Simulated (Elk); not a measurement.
**Eigenvalues along a path: a virtual crystal with nuclear charges 73.98**

```
cell (Å)
  0.0000 2.0079 2.0079
  2.0079 0.0000 2.0079
  2.0079 2.0079 0.0000
atom  nuclear charge  fractional position
  1  73.98  0.0000 0.0000 0.0000
```

The cell is a prototype at a set volume, not relaxed; it needn't be the stable phase.

Level of theory: DFT with PBEsol, scalar-relativistic, in Elk 11.2.3 (with local patches); a Γ-centred 16×16×16 k mesh, Fermi–Dirac smearing of 0.054 eV, R·Kmax = 7.5, lmax = 8, sphere radii Z=73.98 2.48 bohr, no spin polarisation. all-electron APW+lo with Dirac cores.

This run: fcc structure.

Fractional nuclear charges stand for the mean of neighbouring elements (virtual-crystal approximation).

Spin–orbit coupling is left out of the bands (the Dirac cores keep it), which matters for the heavy atoms. Elk's basis wasn't converged run by run.

Path points, in fractions of the reciprocal vectors: Γ (0.000, 0.000, 0.000), X (0.500, 0.000, 0.500), U (0.625, 0.250, 0.625), K (0.375, 0.375, 0.750), L (0.500, 0.500, 0.500), W (0.500, 0.250, 0.750). The distance column jumps between branches of the path. Levels in eV from the Fermi level; bands 12 to 17, counted from the lowest band of the run. The gap is zero.

```
# k(1/Å) point b12 b13 b14 b15 b16 b17
0.000 Γ -9.08 -0.58 -0.58 -0.58 2.63 2.63
0.224 - -8.77 -0.88 -0.40 -0.40 2.25 2.73
0.447 - -7.91 -1.63 0.15 0.15 1.30 3.03
0.671 - -6.69 -2.53 0.24 1.06 1.06 3.48
0.894 - -5.60 -3.38 -0.21 2.27 2.27 4.03
1.118 - -5.29 -4.04 0.65 3.71 3.71 4.57
1.341 - -5.48 -4.45 2.27 5.01 5.20 5.20
1.565 X -5.60 -4.60 3.17 5.16 5.97 5.97
1.749 - -5.43 -4.44 2.39 4.71 5.84 6.92
1.933 - -5.00 -3.99 1.10 3.72 5.43 8.66
2.118 U -4.44 -3.32 -0.08 2.68 4.78 7.76
3.076 K -4.44 -3.32 -0.08 2.68 4.78 7.76
3.283 - -3.76 -2.76 -1.13 1.72 3.91 7.09
3.491 - -3.56 -2.39 -1.83 1.10 2.96 7.13
3.698 - -4.43 -2.17 -1.60 0.83 2.00 6.39
3.906 - -5.69 -2.15 -0.76 0.93 1.13 4.83
4.113 - -6.98 -1.81 -0.18 0.41 1.34 3.44
4.321 - -8.07 -1.28 -0.14 -0.13 1.89 2.74
4.528 - -8.82 -0.79 -0.47 -0.43 2.41 2.62
4.735 Γ -9.08 -0.58 -0.58 -0.58 2.63 2.63
4.961 - -8.77 -0.81 -0.44 -0.44 2.50 2.50
5.187 - -7.92 -1.29 -0.15 -0.15 2.34 2.34
5.413 - -6.82 -1.57 -0.13 -0.13 2.72 2.72
5.639 - -6.00 -1.11 -0.41 -0.41 3.70 3.70
5.865 - -5.72 -0.70 -0.70 0.03 4.73 4.73
6.090 L -5.69 -0.81 -0.81 0.71 5.19 5.19
6.275 - -5.48 -1.11 -0.62 0.45 5.13 5.64
6.459 - -4.89 -1.82 -0.17 -0.09 4.93 6.72
6.644 - -4.07 -2.61 -0.88 0.71 4.66 8.02
6.828 - -3.25 -3.16 -1.48 1.42 4.69 9.15
7.012 - -3.66 -2.37 -1.88 1.46 5.44 9.41
7.197 W -3.81 -2.03 -2.03 1.29 5.95 10.39
7.392 - -4.18 -3.12 -0.70 1.93 5.97 9.83
7.588 - -4.87 -3.93 0.78 3.30 5.97 8.39
7.784 - -5.40 -4.43 2.28 4.61 5.97 6.86
7.979 X -5.60 -4.60 3.17 5.16 5.97 5.97
```

The Elk run behind this took 39 s of wall time on one thread of Arm Neoverse N1. Command: `OMP_NUM_THREADS=1 elk`. The host was shared with other jobs.
